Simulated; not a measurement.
## 6 guesses for MgBe₂SeS₂ and where they end

Level of theory: DFT PBE, scalar-relativistic, plane waves, PAW. Settings: cutoff 420 eV, Γ-centred meshes spaced at most about 0.3 Å⁻¹, and about 0.25 Å⁻¹ or finer for metals (2π included), Gaussian smearing. No spin polarisation in the final relaxations.

Each guess was relaxed in cell and atoms at zero pressure, within the symmetry of its start. All energies are static (0 K, no zero-point motion). Coordination counts S atoms around Be, Mg and Se (those within 1.25 times the shortest such distance or 1.15 times the sum of covalent radii; a plus sign parts nearer from farther groups; the shortest distance is added where it is long for a bond; a slash parts the counts of unlike sites).

| guess | made from | start group | V start (Å³/atom) | end group | V end (Å³/atom) | coordination at the end | gap on mesh (eV) | E over the lowest end (meV/atom) |
| --- | --- | --- | --- | --- | --- | --- | --- | --- |
| 1 | Nd2FeSi2Ru type | P-4m2 | 19.2 | P-4m2 | 22.5 | Mg 4+8 from 4.7 Å, Be 1+4, Se 4+8 from 4.7 Å | 0.69 | 0 |
| 2 | NdCr2Si2C type | P4/mmm | 16.0 | P4/mmm | 17.7 | Mg 8 from 3.4 Å, Be 4 from 2.6 Å, Se 8 from 3.4 Å | 0 | 503 |
| 3 | random cell | P4/mmm | 21.7 | ? | ? | ? | ? | ? |
| 4 | random cell | P-6m2 | 13.1 | P-6m2 | 16.1 | Mg 3, Be 3 from 2.7 Å/5 from 2.6 Å, Se 5 | 0 | 1012 |
| 5 | LaAl2BRu2 type | P4/mmm | 18.5 | P4/mmm | 19.8 | Mg 8 from 3.5 Å, Be 4 from 2.8 Å, Se 4 | 0 | 985 |
| 6 | random cell | P6/mmm | 20.1 | P6/mmm | 24.4 | Mg 2, Be 6 from 3.4 Å, Se 2 | 0 | 1095 |

Guess 3 as it starts:

```
Mg Be Se S
1.0
     3.90388    0.00000    0.00000
     0.00000    3.90388    0.00000
     0.00000    0.00000    8.55077
Mg Be Se S
1 2 1 2
Direct
  0.00000 0.00000 0.50000
  0.50000 0.50000 0.15958
  0.50000 0.50000 0.84042
  0.50000 0.50000 0.50000
  0.00000 0.50000 0.50000
  0.50000 0.00000 0.50000
```

**Question.** Fill in the missing row: what does this guess relax into, and where does it rank?

**Answer.** It ends in space group P4/mmm (No. 123), with a = 5.301 Å, c = 6.092 Å, 28.5 Å³/atom and no gap. It lies 0.86 eV/atom over the lowest end, above guess 2 and below guess 5. The shortest distance is 2.01 Å (Be–Be) in this end and 2.04 Å (Be–S) in the lowest (guess 1).

```cif
data_structure
_symmetry_space_group_name_H-M 'P4/mmm'
_symmetry_Int_Tables_number 123
_cell_length_a 5.3014
_cell_length_b 5.3014
_cell_length_c 6.0916
_cell_angle_alpha 90.000
_cell_angle_beta 90.000
_cell_angle_gamma 90.000
_cell_volume 171.21
loop_
_atom_site_label
_atom_site_type_symbol
_atom_site_symmetry_multiplicity
_atom_site_Wyckoff_symbol
_atom_site_fract_x
_atom_site_fract_y
_atom_site_fract_z
_atom_site_occupancy
Mg1 Mg 1 b 0.00000 0.00000 0.50000 1
Be1 Be 2 h 0.50000 0.50000 0.16514 1
Se1 Se 1 d 0.50000 0.50000 0.50000 1
S1 S 2 e 0.00000 0.50000 0.50000 1
```

Energies over the elements count from the elements' standard structures at the same level, with no fitted energy shifts.

**Question.** Is the lowest end bound against the elements?

**Answer.** Yes: its formation energy is −0.521 eV/atom. It lies below the elements, which doesn't yet make it stable against other compounds or structures.

No dispersion correction is applied, so the spacing and binding between layers, chains or molecules are poorly described (P-4m2), and this can change margins and order among such cells. Kohn–Sham gaps at this level usually fall short of measured ones. A magnetic state wasn't ruled out in cells without spin, among them P4/mmm at 28.5 Å³/atom. The reference forms of S and Se are held partly by dispersion forces, which this level lacks. Cells relaxed within their symmetry can be saddle points. A lower structure may well exist outside this small set. Some structure types and database cells were kept out of the candidates from the start, so a known form may be missing.

Time and hardware: 6 of the runs behind this (PBE cell relaxation; inputs of 6 atoms) took 57 s to 2.2 min of wall time each (median 94 s), on one thread of Intel Xeon at 2.7 GHz. Launch command: `dft run input.yaml --threads 1 --pin off --max-ram 2560MiB --backend cpu --events-out ev --progress --plain --runs-dir out`. The hosts were shared, so the times are rough. The program was a development build.
